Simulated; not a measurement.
# From the elastic tensor of SiRu to moduli and sound speeds

Level of theory: DFT PBE, scalar-relativistic, plane waves, PAW. Plane waves to 420 eV; Γ-centred k mesh 20×20×20; Fermi-Dirac smearing of 0.15 eV. No spin polarisation.

Space group Pm-3m (No. 221), cubic, a = 2.937 Å. Around Si lie 8 Ru at 2.54 Å and 6 Si at 2.94 Å; Ru is surrounded by 8 Si at 2.54 Å and 6 Ru at 2.94 Å.

It comes from a database structure that was distorted and then relaxed. In a metal, frequencies and elastic constants depend on the k mesh and the smearing, soft modes and shear constants most. It needn't be the stable form of this composition.

Relaxed-ion constants (GPa, on the Cartesian axes of the calculation):
```
490.9 133.1 133.1   0.0   0.0   0.0
133.1 490.9 133.1   0.0   0.0   0.0
133.1 133.1 490.9   0.0   0.0   0.0
  0.0   0.0   0.0  74.8   0.0   0.0
  0.0   0.0   0.0   0.0  74.8   0.0
  0.0   0.0   0.0   0.0   0.0  74.8
```

Density 8.466 g/cm³; 2 atoms in 25.33 Å³.

With S = C⁻¹: B_V = (C11+C22+C33+2(C12+C13+C23))/9, G_V = (C11+C22+C33−C12−C13−C23+3(C44+C55+C66))/15, 1/B_R = S11+S22+S33+2(S12+S13+S23), 15/G_R = 4(S11+S22+S33−S12−S13−S23)+3(S44+S55+S66); Hill is their mean. Then v_l = √((B+4G/3)/ρ), v_t = √(G/ρ), v_m = [(2/v_t³+1/v_l³)/3]^(−1/3) and Θ = (ħ/k_B)·v_m·(6π²n/V)^(1/3) for n atoms in the volume V; E = 9BG/(3B+G), ν = (3B−2G)/(2(3B+G)) and A^U = 5G_V/G_R + B_V/B_R − 6.

| Quantity | Value |
| --- | --- |
| Bulk modulus, Voigt / Reuss / Hill | 252.4 / 252.4 / 252.4 GPa |
| Shear modulus, Voigt / Reuss / Hill | 116.5 / 97.5 / 107.0 GPa |
| Young's modulus | 281 GPa |
| Poisson ratio | 0.314 |
| Pugh ratio B/G | 2.36 (over 1.75, the rule of thumb for ductile) |
| Universal anisotropy index | 0.97 |
| Longitudinal and transverse sound speeds | 6831 and 3555 m/s |
| Debye temperature from the mean sound speed | 508 K |

Timing: the PBE elastic-constant run behind this (2 atoms in its input) took 58 s on one thread of AMD EPYC 9R45 (Zen 5), with a peak memory of 0.77 GiB. Command: `dft run input.yaml --threads 1 --pin off --max-ram 2560MiB --backend cpu --events-out ev --progress --plain --runs-dir out`. The host was shared with other jobs. The program was a development build.
